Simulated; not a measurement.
Charge transition levels of an added N started as a split pair with a N atom in zincblende GaN

Supercell of 65 atoms (a = 8.996 Å, b = 8.996 Å, c = 8.996 Å, α = 90.00°, β = 90.00°, γ = 90.00°), the single k point (¼, ¼, ¼) without its symmetry partners, the program with PAW and plane waves, without spin–orbit coupling. Each charge state was relaxed with PBEsol; other functionals are single points on PBEsol atoms; where several starts ran, each row takes the lowest. The valence top and gap of the host come from its small cell on a dense mesh, with the band extrema sought between the mesh points, lined up by the mean potential. Energies hold the monopole and alignment terms (assumed dielectric constant 9.7) and put the Fermi level at the host's valence top.

PBEsol (host gap 1.70 eV):

| charge | energy less that of q = +1 (eV) | moment (μB) | nearest atoms to the placed atom or the middle of the vacant sites (Å) |
| --- | --- | --- | --- |
| +1 | 0.000 | 2.0 | N 1.27, Ga 1.94, Ga 1.94, Ga 2.67 |
| 0* | 1.532 | 1.0 | N 1.34, Ga 1.86, Ga 1.86, Ga 2.62 |
| −1* | 3.653 | 0 (no spin) | N 1.50, Ga 1.80, Ga 2.01, Ga 2.01 |
| −2* | 7.154 | 0.8 | N 1.50, Ga 1.81, Ga 2.01, Ga 2.01 |
| −3* | 11.006 | 0 (no spin) | N 1.50, Ga 1.81, Ga 2.01, Ga 2.01 |

Q: Where do the PBEsol transition levels lie? A level (q/q′) is [E(q′) − E(q)]/(q − q′).

A: Among the charges computed, from the valence top: (+1/0) at 1.53 eV (with a starred state); (0/−1) at 2.12 eV (with a starred state), above the gap; (−1/−2) at 3.50 eV (with a starred state), above the gap; (−2/−3) at 3.85 eV (with a starred state), above the gap.

HSE06 (host gap 3.00 eV):

| charge | energy less that of q = +1 (eV) | moment (μB) | nearest atoms to the placed atom or the middle of the vacant sites (Å) |
| --- | --- | --- | --- |
| +1 | 0.000 | 2.0 | N 1.27, Ga 1.94, Ga 1.94, Ga 2.67 |
| 0 | 2.339 | 1.0 | N 1.34, Ga 1.86, Ga 1.86, Ga 2.62 |
| −1 | 5.299 | 0 (no spin) | N 1.50, Ga 1.80, Ga 2.01, Ga 2.01 |

Q: Where do the HSE06 transition levels lie? A level (q/q′) is [E(q′) − E(q)]/(q − q′).

A: Among the charges computed, from the valence top: (+1/0) at 2.34 eV; (0/−1) at 2.96 eV.

Q: By HSE06 the formation energies against the elements at the valence top are 2.83 eV (q = +1), 5.18 eV (q = 0), 8.14 eV (q = −1). Which of these states is stable with the Fermi level 2.25 eV above the valence top?

A: E(q) + q·E_F gives 5.08 eV (q = +1), 5.18 eV (q = 0), 5.89 eV (q = −1), so q = +1 (charges beyond the list could lie lower).

* the charge sits partly or wholly in a band of the host, so this cell can't place a level with this state, and a match or miss with it says little.

A level within a few tenths of an eV of an edge may be shallow, or near the edge only because that functional's gap is too small. A cell of this size at one k point can't place a shallow carrier.

Semilocal functionals tend to spread a hole or an electron that a hybrid traps, and a hybrid on PBEsol atoms lacks the distortion that traps it.

Each state relaxed from few starts and may have missed a lower structure; the structure can change with the charge, also beyond the atoms listed.

The alignment term reaches 0.46 eV here, and the levels are uncertain by a good part of that.

By PBEsol the host's top filled band at this k point lies 0.16 eV below the valence top and its lowest empty band 1.15 eV above the conduction edge. A charge in those bands shifts the levels by as much, and the point-charge term doesn't apply to it.

A level outside the gap means that one of its two charge states isn't stable for a Fermi level in the gap, in this cell.

The added N and a lattice N form a bonded N–N unit, best viewed as a dinitrogen anion on a nitrogen site. Electron counting gives the +1 state two electrons in the N–N π* pair, as in O₂, which fits its moment of 2.0 μB and a distance of 1.27 Å, near that of a double bond. A third π* electron accounts for the neutral state's moment of 1.0 μB. A fourth would fill the pair and leave a single bond, consistent with the 1.50 Å found for −1, though the zero moment there was imposed.

The HSE06 (+1/0) level at 2.34 eV lies in the upper part of the gap, so of the charges computed +1 is favoured over most of it, and the defect can give up a π* electron as a deep donor. Whether it also acts as an acceptor stays undecided, with (0/−1) practically at the conduction edge. The preference for +1 at a Fermi level of 2.25 eV is likewise too slight to be decisive.

Wall times, where recorded: PBEsol single point (4 runs, 2 to 64 atoms), 0.5 to 21 s each on 2 to 7 threads; PBEsol relaxation (5 runs, 65 atoms), 7.6 to 22 s each on one NVIDIA GB300 GPU, with 8 threads; HSE06 single point (7 runs, 2 to 65 atoms), 22 s to 5.9 min each on 2 to 8 threads, plus one NVIDIA GB300 GPU for 3 of the runs. They ran on 2 to 8 threads of Arm Neoverse V2 (where recorded), plus one NVIDIA GB300 GPU for 8 of the runs. This isn't a like-for-like benchmark. Some machines were shared, and the program was a development build.
